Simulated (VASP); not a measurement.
# CaO in VASP: work function with PBE

Aim: the work function of CaO with PBE.

All numbers are computed with VASP 6.6.1; they aren't measurements. Logs are shortened: lines on timing, memory, paths and dates and some standing lists are left out, and cuts for length are marked.

### 1 Starting point

The cell holds a slab with vacuum, 10 atoms: a = 3.421 Å, b = 4.838 Å, c = 20.842 Å, α = 90.00°, β = 90.00°, γ = 90.00°.

The cell was built by a generator and needn't be a form met in nature.

### 2 Work function, PBE

The input, INCAR:

```
PREC = Accurate
ENCUT = 520
EDIFF = 1E-6
ISMEAR = 0
SIGMA = 0.03
LREAL = F
LASPH = T
NELM = 60
ALGO = Normal
ISIF = 2
LWAVE = F
LCHARG = T
LDIPOL = T
IDIPOL = 3
DIPOL = 0.5 0.5 0.500
GGA = PE
LVHAR = T
LVACPOTAV = T
KPAR = 4
```

The input, KPOINTS:

```
regular mesh
0
Gamma
  8 5 1
```

The input, POSCAR:

```
CaO                                     
1.0
    3.4209260200      0.0000000000      0.0000000000
    0.0000000000      4.8379200000      0.0000000000
    0.0000000000      0.0000000000     20.8418107500
  Ca              O             
     5     5
Direct
     0.0000000000000000    1.0000000000000000    0.3411095766987799
     0.5000000000000000    0.5000000000000000    0.4148945758588474
     0.0000000000000000    0.0000000000000000    0.5000024300000021
     0.5000000000000000    0.5000000000000000    0.5851102841411567
     0.0000000000000000    0.0000000000000000    0.6588904233012199
     0.0000000000000000    0.5000000000000000    0.3421129228770077
     0.5000000000000000    0.0000000000000000    0.4145944808421096
     0.0000000000000000    0.5000000000000000    0.5000024300000021
     0.5000000000000000    0.0000000000000000    0.5854103791578946
     0.0000000000000000    0.5000000000000000    0.6578870771229923
```

Potentials or basis: VASP PAW PBE potentials, release 64 (Ca_sv, O).

Started as:

```
$ cat potpaw_PBE.64/Ca_sv/POTCAR potpaw_PBE.64/O/POTCAR > POTCAR
$ mpirun -np 4 vasp_std > vasp.out
```

OUTCAR:

```text
PREC = Accurate
   ENCUT = 520
   EDIFF = 1E-6
   ISMEAR = 0
   LREAL = F
   LASPH = T
   NELM = 60
   ISIF = 2
   GGA = PE

 ion  position               nearest neighbor table
   1  0.000  0.000  0.341-   7 2.30   7 2.30   6 2.42   6 2.42
   2  0.500  0.500  0.415-   6 2.29   6 2.29   7 2.42   7 2.42   8 2.46   8 2.46
   3  0.000  0.000  0.500-   8 2.42   8 2.42   9 2.47   7 2.47   7 2.47   9 2.47
   4  0.500  0.500  0.585-  10 2.29  10 2.29   9 2.42   9 2.42   8 2.46   8 2.46
   5  0.000  0.000  0.659-   9 2.30   9 2.30  10 2.42  10 2.42
   6  0.000  0.500  0.342-   2 2.29   2 2.29   1 2.42   1 2.42
   7  0.500  0.000  0.415-   1 2.30   1 2.30   2 2.42   2 2.42   3 2.47   3 2.47
   8  0.000  0.500  0.500-   3 2.42   3 2.42   4 2.46   2 2.46   2 2.46   4 2.46
   9  0.500  0.000  0.585-   5 2.30   5 2.30   4 2.42   4 2.42   3 2.47   3 2.47
  10  0.000  0.500  0.658-   4 2.29   4 2.29   5 2.42   5 2.42

  LATTYP: Found a simple orthorhombic cell.
 ALAT       =     3.4209260200
 B/A-ratio  =     1.4142135702
 C/A-ratio  =     6.0924470825

  Lattice vectors:

 A1 = (   3.4209260200,   0.0000000000,   0.0000000000)
 A2 = (   0.0000000000,   4.8379200000,   0.0000000000)
 A3 = (   0.0000000000,   0.0000000000,  20.8418107500)

Analysis of symmetry for initial positions (statically):
=====================================================================
 Subroutine PRICEL returns:
 Original cell was already a primitive cell.

 Routine SETGRP: Setting up the symmetry group for a
 simple orthorhombic supercell.

 Subroutine GETGRP returns: Found  8 space group operations
 (whereof  8 operations were pure point group operations)
 out of a pool of  8 trial point group operations.

The static configuration has the point symmetry D_2h.

Analysis of symmetry for dynamics (positions and initial velocities):
=====================================================================
 Subroutine PRICEL returns:
 Original cell was already a primitive cell.

 Routine SETGRP: Setting up the symmetry group for a
 simple orthorhombic supercell.

 Subroutine GETGRP returns: Found  8 space group operations
 (whereof  8 operations were pure point group operations)
 out of a pool of  8 trial point group operations.

The dynamic configuration has the point symmetry D_2h.

 Subroutine INISYM returns: Found  8 space group operations
 (whereof  8 operations are pure point group operations),
 and found     1 'primitive' translations

----------------------------------------------------------------------------------------

                                     Primitive cell

  volume of cell :     344.9354

  direct lattice vectors                    reciprocal lattice vectors
     3.420926020  0.000000000  0.000000000     0.292318511  0.000000000  0.000000000
     0.000000000  4.837920000  0.000000000     0.000000000  0.206700400  0.000000000
     0.000000000  0.000000000 20.841810750     0.000000000  0.000000000  0.047980476

  length of vectors
     3.420926020  4.837920000 20.841810750     0.292318511  0.206700400  0.047980476

  position of ions in fractional coordinates (direct lattice)
     0.000000000  0.000000000  0.341109577
     0.500000000  0.500000000  0.414894576
     0.000000000  0.000000000  0.500002430
     0.500000000  0.500000000  0.585110284
     0.000000000  0.000000000  0.658890423
     0.000000000  0.500000000  0.342112923
     0.500000000  0.000000000  0.414594481
     0.000000000  0.500000000  0.500002430
     0.500000000  0.000000000  0.585410379
     0.000000000  0.500000000  0.657887077

  ion indices of the primitive-cell ions
   primitive index   ion index
                 1           1
                 2           2
                 3           3
                 4           4
                 5           5
                 6           6
                 7           7
                 8           8
                 9           9
                10          10

----------------------------------------------------------------------------------------

 KPOINTS: regular mesh

Automatic generation of k-mesh.
 Grid dimensions read from file:
 generate k-points for:    8    5    1

 Generating k-lattice:

  Cartesian coordinates                     Fractional coordinates (reciprocal lattice)
     0.036539814  0.000000000  0.000000000     0.125000000  0.000000000  0.000000000
     0.000000000  0.041340080  0.000000000     0.000000000  0.200000000  0.000000000
     0.000000000  0.000000000  0.047980476     0.000000000  0.000000000  1.000000000

  Length of vectors
     0.036539814  0.041340080  0.047980476

  Shift w.r.t. Gamma in fractional coordinates (k-lattice)
     0.000000000  0.000000000  0.000000000

 Subroutine IBZKPT returns following result:
 ===========================================

 Found     15 irreducible k-points:

 Following reciprocal coordinates:
            Coordinates               Weight
  0.000000  0.000000  0.000000      1.000000
  0.125000  0.000000  0.000000      2.000000
  0.250000  0.000000  0.000000      2.000000
  0.375000  0.000000  0.000000      2.000000
  0.500000  0.000000  0.000000      1.000000
  0.000000  0.200000  0.000000      2.000000
  0.125000  0.200000  0.000000      4.000000
  0.250000  0.200000  0.000000      4.000000
  0.375000  0.200000  0.000000      4.000000
  0.500000  0.200000  0.000000      2.000000
  0.000000  0.400000  0.000000      2.000000
  0.125000  0.400000  0.000000      4.000000
  0.250000  0.400000  0.000000      4.000000
  0.375000  0.400000  0.000000      4.000000
  0.500000  0.400000  0.000000      2.000000
   k-points           NKPTS =     15   k-points in BZ     NKDIM =     15   number of bands    NBANDS=     48
   number of dos      NEDOS =    301   number of ions     NIONS =     10
   total plane-waves  NPLWV = 161280
   dimension x,y,z NGX =    28 NGY =   36 NGZ =  160
   dimension x,y,z NGXF=    56 NGYF=   72 NGZF=  320
   ions per type =               5   5
   NGX,Y,Z   is equivalent  to a cutoff of  13.61, 12.37, 12.76 a.u.
   NGXF,Y,Z  is equivalent  to a cutoff of  27.21, 24.74, 25.52 a.u.
 SYSTEM =  unknown system
   PREC   = accura    normal or accurate (medium, high low for compatibility)
   ISTART =      0    job   : 0-new  1-cont  2-samecut
   ICHARG =      2    charge: 1-file 2-atom 10-const
   ISPIN  =      1    spin polarized calculation?
   LNONCOLLINEAR =      F non collinear calculations
   LSORBIT =      F    spin-orbit coupling
   LASPH  =      T    aspherical Exc in radial PAW
   ENCUT  =  520.0 eV  38.22 Ry    6.18 a.u.   6.36  9.00 38.75*2*pi/ulx,y,z
   NELM   =     60;   NELMIN=  2; NELMDL= -5     # of ELM steps
   EDIFF  = 0.1E-05   stopping-criterion for ELM
   LREAL  =      F    real-space projection
   EDIFFG = 0.1E-04   stopping-criterion for IOM
   NSW    =      0    number of steps for IOM
   IBRION =     -1    ionic relax: 0-MD 1-quasi-New 2-CG
   NFREE  =      0    steps in history (QN), initial steepest desc. (CG)
   ISIF   =      2    stress and relaxation
   ISYM   =      2    0-nonsym 1-usesym 2-fastsym
   POTIM  = 0.5000    time-step for ionic-motion
   TEBEG  =    0.0;   TEEND  =   0.0 temperature during run
   PSTRESS=    0.0 pullay stress
   NELECT =      80.0000    total number of electrons
   NUPDOWN=      -1.0000    fix difference up-down
   EMIN   =  10.00;   EMAX   =-10.00  energy-range for DOS
   EFERMI =   0.00;   METHOD = LEGACY
   ISMEAR =     0;   SIGMA  =   0.03  broadening in eV -4-tet -1-fermi 0-gaus
   EFERMI_NEDOS =   21; number of points for ismear=-14 and -15
   IALGO  =     38    algorithm
   IMIX   =      4    mixing-type and parameters
     AMIX     =   0.40;   BMIX     =  1.00
     AMIX_MAG =   1.60;   BMIX_MAG =  1.00
  volume/ion in A,a.u.               =      34.49       232.77
  Fermi-wavevector in a.u.,A,eV,Ry     =   1.005832  1.900747 13.764994  1.011699
  Thomas-Fermi vector in A             =   2.138537
   LORBIT       =      0    0 simple, 1 ext, 2 COOP (PROOUT), +10 PAW based schemes
   GGA     = PE    functional components
   LHFCALC =     F    Hartree Fock is set to
   AEXX    =    0.0000 exact exchange contribution
   IVDW    =     0    specifies the selected vdW correction
   LEPSILON=     F    determine dielectric tensor
   LRPA    =     F    only Hartree local field effects (RPA)
 non-spin polarized calculation
 Gauss-broadening in eV      SIGMA  =   0.03
  energy-cutoff  :      520.00
  volume of cell :      344.94
 maximum number of plane-waves:      9332
 NGX is ok and might be reduce to    28
   NGX = 13   NGY = 17   NGZ = 77

 number of electron      79.9999966 magnetization

 dipolmoment           0.000000      0.000000     -0.001928 electrons x Angstroem

 Free energy of the ion-electron system (eV)
  ---------------------------------------------------
  ext. energy  EPLUGINS =         0.00000000
  ---------------------------------------------------
  free energy    TOTEN  =       -60.93075139 eV

  energy without entropy =      -60.93075139  energy(sigma->0) =      -60.93075139

 E-fermi :  -0.6361     XC(G=0):  -4.9838

 val. band max:       -0.8549316757   @ k =   0.0000   0.0000   0.0000
 cond. band min:       1.1247808762   @ k =   0.0000   0.0000   0.0000
 fundamental gap:      1.9797125519
 Fermi energy:        -0.6361287010

 k-point     1 :       0.0000    0.0000    0.0000
  band No.  band energies     occupation
      1     -40.3355      2.00000
      2     -40.3152      2.00000
      3     -39.7610      2.00000
      4     -38.5693      2.00000
      5     -38.5527      2.00000
      6     -21.7391      2.00000
[... 40 lines left out ...]
     47       3.9397      0.00000
     48       4.1526      0.00000
[... 712 lines left out ...]
     47       4.3560      0.00000
     48       4.6178      0.00000

------------------------ aborting loop because EDIFF is reached ----------------------------------------

  FORCE on cell =-STRESS in cart. coord.  units (eV):
  Direction    XX          YY          ZZ          XY          YZ          ZX
  --------------------------------------------------------------------------------------
  -------------------------------------------------------------------------------------
  Total        4.7569454     -8.4238061     -0.1499852      0.0000000      0.0000000      0.0000000
  in kB       22.0953526    -39.1274126     -0.6966604      0.0000000      0.0000000      0.0000000
  external PRESSURE =      -5.9095734 kB  Pullay stress =       0.0000000 kB

 VOLUME and BASIS-vectors are now :
 -----------------------------------------------------------------------------
  energy-cutoff  :      520.00
  volume of cell :      344.94
      direct lattice vectors                 reciprocal lattice vectors
     3.420926020  0.000000000  0.000000000     0.292318511  0.000000000  0.000000000
     0.000000000  4.837920000  0.000000000     0.000000000  0.206700400  0.000000000
     0.000000000  0.000000000 20.841810750     0.000000000  0.000000000  0.047980476

 POSITION                                       TOTAL-FORCE (eV/Angst)
 -----------------------------------------------------------------------------------
      0.00000      0.00000      7.10934        -0.000000      0.000000      0.005759
      1.71046      2.41896      8.64715        -0.000000     -0.000000      0.000034
      0.00000      0.00000     10.42096        -0.000000      0.000000      0.000000
      1.71046      2.41896     12.19476        -0.000000      0.000000     -0.000034
      0.00000      0.00000     13.73247        -0.000000     -0.000000     -0.005759
      0.00000      2.41896      7.13025        -0.000000      0.000000     -0.003604
      1.71046      0.00000      8.64090         0.000000      0.000000     -0.004401
      0.00000      2.41896     10.42096        -0.000000      0.000000      0.000000
      1.71046      0.00000     12.20101        -0.000000      0.000000      0.004401
      0.00000      2.41896     13.71156        -0.000000      0.000000      0.003604
 -----------------------------------------------------------------------------------
    total drift:                                0.000000      0.000000     -0.491417

  FREE ENERGIE OF THE ION-ELECTRON SYSTEM (eV)
  ---------------------------------------------------
  free  energy   TOTEN  =       -60.9307513906 eV

  energy  without entropy=      -60.9307513906  energy(sigma->0) =      -60.93075139

 vacuum level on the upper side and lower side of the slab         2.657         2.678
```

It took 69 s on 4 MPI ranks of Intel Xeon 6975P-C (Granite Rapids), shared host; peak memory 0.52 GiB.

What came out:

```yaml
Free_energy: -60.9308 eV
Largest_force: 0.006 eV/Å
Band_gap_on_the_k_mesh: 1.98 eV, direct
Ionisation_potential_of_the_upper_face: 3.51 eV
```

Forces in eV/Å, atoms in the order of the input:
```
Ca   0.000  0.000  0.006
Ca   0.000  0.000  0.000
Ca   0.000  0.000  0.000
Ca   0.000  0.000  0.000
Ca   0.000  0.000 -0.006
O    0.000  0.000 -0.004
O    0.000  0.000 -0.004
O    0.000  0.000  0.000
O    0.000  0.000  0.004
O    0.000  0.000  0.004
```

Expect the measured gap to be larger: semilocal functionals such as PBE lack the derivative discontinuity.
